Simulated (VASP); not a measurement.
Runs of VASP 6.6.1 on W4C3. The cell holds a slab with vacuum, 7 atoms: a = 2.923 Å, b = 2.923 Å, c = 30.649 Å, α = 90.00°, β = 90.00°, γ = 120.00°. The cell was built by a generator and needn't be a form met in nature.

```csv
level,k mesh,dipole correction,mesh quality,gap on the mesh (eV),largest force (eV/Å),work function (eV)
PBE,13 × 13 × 1,no,not flagged,none,0.02,-
PBE,20 × 20 × 1,yes,not flagged,none,0.02,4.94
PBE,4 × 4 × 1,yes,coarse,none,0.16,(a)
PBE+D3(BJ),13 × 13 × 1,yes,not flagged,none,0.18,(b)
```

Alike in all rows: task work function; potentials or basis VASP PAW PBE potentials, release 64 (W_sv, C); no spin polarisation; cell as given; cutoff (eV) 520; smearing methfessel-paxton 0.1 eV.

Problem. Fill in the values left out.

Solution. (a) 4.45; (b) 4.89.

Caveats: some runs use coarse meshes.

A k mesh can miss the band edges, and the runs leave out spin-orbit coupling on W.

A gap of «none» marks a metal or a gap under the smearing width.

Not every run made on this cell is shown here.

Cost: 4 timed runs behind this took 45 s to 5.1 min of wall time each, on 2 MPI ranks of Intel Xeon 6975P-C (Granite Rapids). Launch command: `mpirun -np 2 vasp_std > vasp.out`. The hosts were shared with other jobs.
